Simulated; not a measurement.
**Na2S (antifluorite) under strain**

Na2S (antifluorite), relaxed with r2SCAN in a plane-wave code. The symmetry is Fm-3m (No. 225, cubic); conventional cell a = 6.511 Å, 23.00 Å³ an atom. S has 8 Na at 2.82 Å; Na has 4 S at 2.82 Å.

The axes x, y and z are those of this cell:
```
S Na
1.0
     0.00000    3.25543    3.25543
     3.25543    0.00000    3.25543
     3.25543    3.25543    0.00000
S Na
1 2
Direct
  0.00000 0.00000 0.00000
  0.25000 0.25000 0.25000
  0.75000 0.75000 0.75000
```

Unstrained: PBE gives a direct gap of 2.534 eV at Γ. r2SCAN gives a direct gap of 3.088 eV at Γ. With HSE06 the gap is 3.526 eV and direct, at Γ. Meshes: PBE 8×8×8, r2SCAN 8×8×8, HSE06 6×6×6. Strains are changes of length per length. After each strain the atoms were relaxed again with r2SCAN in this cell and within any symmetry left, so distortions that break it or need a larger cell weren't tested; points keep the names that they have in the unstrained zone. No spin polarisation and no zero-point or thermal motion.

Changes of the least gap in eV (an overlap counts as a negative gap):

| strain | volume change (%) | space group | PBE | r2SCAN | HSE06 | energy rise, r2SCAN (meV/atom) |
| --- | --- | --- | --- | --- | --- | --- |
| isotropic +2.5 % on every length | +7.7 | Fm-3m | -0.238 | -0.251 | -0.265 | 11.4 |
| isotropic +2.0 % on every length | +6.1 | Fm-3m | -0.192 | -0.203 | -0.214 | 7.4 |
| epitaxial -1.5 % in the plane normal to [111], free normal strain +0.98 % | -2.0 | R-3m | +0.041 | +0.043 | +0.048 | 2.1 |
| epitaxial -0.5 % in the xy plane, free normal strain +0.25 % | -0.7 | I4/mmm | +0.020 | +0.022 | +0.023 | 0.2 |
| uniaxial +5.0 % along [111] | +5.0 | R-3m | -0.213 | -0.225 | -0.231 | 9.1 |

Isotropic +2.5 % on every length. HSE06: the gap goes from 3.526 to 3.261 eV (-0.265 eV). Stress change with r2SCAN, compression positive: xx -1.94, yy -1.94, zz -1.94 GPa. For HSE06, dE_g/d ln V = -3.6 eV over this step.

Isotropic +2.0 % on every length. HSE06: the gap goes from 3.526 to 3.312 eV (-0.214 eV). Stress change with r2SCAN, compression positive: xx -1.61, yy -1.61, zz -1.61 GPa. For HSE06, dE_g/d ln V = -3.6 eV over this step.

Epitaxial -1.5 % in the plane normal to [111], free normal strain +0.98 %. HSE06: the gap goes from 3.526 to 3.573 eV (+0.048 eV); with r2SCAN the top three valence levels at Γ, degenerate before, become 2+1 from the top over 74 meV. Stress change with r2SCAN, compression positive: xx +0.67, yy +0.67, zz +0.67, xy -0.34, xz -0.34, yz -0.34 GPa.

Epitaxial -0.5 % in the xy plane, free normal strain +0.25 %. HSE06: the gap goes from 3.526 to 3.549 eV (+0.023 eV); with r2SCAN the top three valence levels at Γ, degenerate before, become 2+1 from the top over 14 meV. Stress change with r2SCAN, compression positive: xx +0.34, yy +0.34, zz +0.03 GPa.

Uniaxial +5.0 % along [111], other directions held. HSE06: the gap goes from 3.526 to 3.295 eV (-0.231 eV); with r2SCAN the top three valence levels at Γ, degenerate before, become 2+1 from the top over 119 meV. Stress change with r2SCAN, compression positive: xx -1.30, yy -1.30, zz -1.30, xy -0.55, xz -0.55, yz -0.55 GPa.

The splittings at Γ are without spin-orbit coupling, which regroups them where it is of like size.

Wall-clock times with 3 atoms in the input: PBE single point (6 runs), 0.95 to 1.6 s each; r2SCAN single point (6 runs), 2 to 4.1 s each; HSE06 single point (6 runs), 28 to 41 s each. They ran on 4 threads of Arm Neoverse V1. Launch command: `dft run input.yaml --threads 4 --pin off --max-ram 4608MiB --backend cpu --events-out ev --progress --plain --runs-dir out`. The times give a sense of scale, and aren't a controlled comparison. The hosts were shared, and the program was a development build.
